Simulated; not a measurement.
# SiAs2: the cost of one run

Program: an electronic-structure code. Level of theory: DFT PBE, scalar-relativistic, plane waves, PAW. These are calculated values, not measurements.

**1. The system as given**

Symmetry: Fd-3m, No. 227, cubic system. The conventional cell has a = 7.947 Å, b = 7.947 Å, c = 7.947 Å, α = 90.00°, β = 90.00°, γ = 90.00°. Si (site symmetry -43m) has 4 As at 1.72 Å as nearest neighbours. As (site symmetry -3m) has 2 Si at 1.72 Å as nearest neighbours.

Structure file:

```
CELL_PARAMETERS angstrom
0.00000 3.97352 3.97352
3.97352 0.00000 3.97352
3.97352 3.97352 0.00000
ATOMIC_POSITIONS crystal
Si 0.00000 0.00000 0.00000
Si 0.25000 0.25000 0.25000
As 0.12500 0.12500 0.12500
As 0.12500 0.12500 0.62500
As 0.12500 0.62500 0.12500
As 0.62500 0.12500 0.12500
```

Recipe of the guess: random cell by space group and Wyckoff sites (Fd-3m, No. 227). Lengths come from tabulated atomic sizes and are only a guess.

**2. The guess as it stands, on a coarse mesh**

File input.yaml:

```yaml
crystal:
  lattice:
    - [0.0, 3.97351845, 3.97351845]
    - [3.97351845, 0.0, 3.97351845]
    - [3.97351845, 3.97351845, 0.0]
  atoms:
    - { symbol: Si, position: [0.0, 0.0, 0.0] }
    - { symbol: Si, position: [0.25, 0.25, 0.25] }
    - { symbol: As, position: [0.125, 0.125, 0.125] }
    - { symbol: As, position: [0.125, 0.125, 0.625] }
    - { symbol: As, position: [0.125, 0.625, 0.125] }
    - { symbol: As, position: [0.625, 0.125, 0.125] }
basis:
  ecutwfc: 420
kpoints:
  mp_grid: { grid: [4, 4, 4] }
hamiltonian:
  xc: pbe
scf:
  occupations: { method: gaussian, width: 0.1 }
  lower_state_search: "off"
output:
  forces: true
  stress: true
  eigenvalues: true
```

Command:

```
$ dft run input.yaml --threads 1 --pin off --max-ram 2560MiB --backend cpu --events-out ev --progress --plain --runs-dir out
```

What time and memory should one allow on 1 thread of Intel Xeon at 2.70GHz, shared host?

About 3.4 s, with a peak of 0.4 GiB.
